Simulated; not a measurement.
# Harmonic thermodynamics of TmMg

Level of theory: DFT PBE, scalar-relativistic, plane waves, PAW, and for the lanthanide a 4f-in-core norm-conserving potential. Cutoff 690 eV, 12×12×12 k-points (Γ-centred), Gaussian smearing of 0.10 eV. No spin polarisation. Phonons by linear response, acoustic sum rule imposed.

The cell, relaxed at this level:
Space group Pm-3m (No. 221). a = 3.737 Å, b = 3.737 Å, c = 3.737 Å, α = 90.00°, β = 90.00°, γ = 90.00°
| atom | site | symmetry | x | y | z |
| --- | --- | --- | --- | --- | --- |
| Tm | 1b | m-3m | 0.5000 | 0.5000 | 0.5000 |
| Mg | 1a | m-3m | 0.0000 | 0.0000 | 0.0000 |

The cell has the caesium chloride type, in a space group that the part of the Crystallography Open Database at hand lists for this formula; it was reached from a generator's guess. In a metal, frequencies and elastic constants depend on the k mesh and the smearing, soft modes and shear constants most.

Force constants from linear response on a 4×4×4 q mesh, interpolated to a fine mesh.

Phonon density of states, in bins of 5 cm⁻¹:
bin centre (cm⁻¹), share of modes (%) and a bar:
```
      2.5        0.0
      7.5        0.0
     12.5        0.1
     17.5        0.2
     22.5        0.3 #
     27.5        0.4 #
     32.5        0.7 ##
     37.5        1.2 ###
     42.5        2.0 #####
     47.5        2.9 #######
     52.5        3.8 ##########
     57.5        4.5 ###########
     62.5        4.7 ############
     67.5        7.3 ###################
     72.5        6.3 ################
     77.5        9.3 ########################
     82.5        3.6 #########
     87.5        2.0 #####
     92.5        0.7 ##
     97.5        0.0
    102.5        0.0
    107.5        0.0
    112.5        0.0
    117.5        0.0
    122.5        0.0
    127.5        0.0
    132.5        0.0
    137.5        0.0
    142.5        0.0
    147.5        0.0
    152.5        0.0
    157.5        0.0
    162.5        0.0
    167.5        0.0
    172.5        0.0
    177.5        0.0
    182.5        0.0
    187.5        0.1
    192.5        2.9 #######
    197.5        9.0 #######################
    202.5        7.8 ####################
    207.5        6.6 #################
    212.5       10.5 ###########################
    217.5       11.8 ##############################
    222.5        1.2 ###
```

Problem. Give the zero-point energy per atom.

Solution. 25.4 meV.

Problem. How large are the vibrational entropy and heat capacity at 300 K?

Solution. S = 4.86 k_B and C_V = 2.87 k_B per atom, 96 % of the Dulong–Petit value.

Problem. Tabulate them against temperature.

Solution.
```
T (K)  F_vib (meV/atom)  S (k_B/atom)  C_V (k_B/atom)
  100              17.9          2.02            2.14
  200              -7.4          3.73            2.72
  300             -44.7          4.86            2.87
  400             -90.4          5.70            2.92
  500            -142.4          6.35            2.95
  600            -199.5          6.89            2.97
  700            -261.0          7.35            2.97
  800            -326.1          7.75            2.98
  900            -394.4          8.10            2.98
 1000            -465.6          8.41            2.99
```

The lanthanide is trivalent by construction, without f bands, f moments or other valences.

Timing: the PBE phonon run behind this needed 13 min (wall time) on 3 threads of Arm Neoverse V2, with a peak memory of 3 GiB. Launch command: `dft run input.yaml --threads 3 --pin off --max-ram 8448MiB --backend cpu --events-out ev --progress --plain --runs-dir out`. The host was shared with other jobs. The program was a development build.
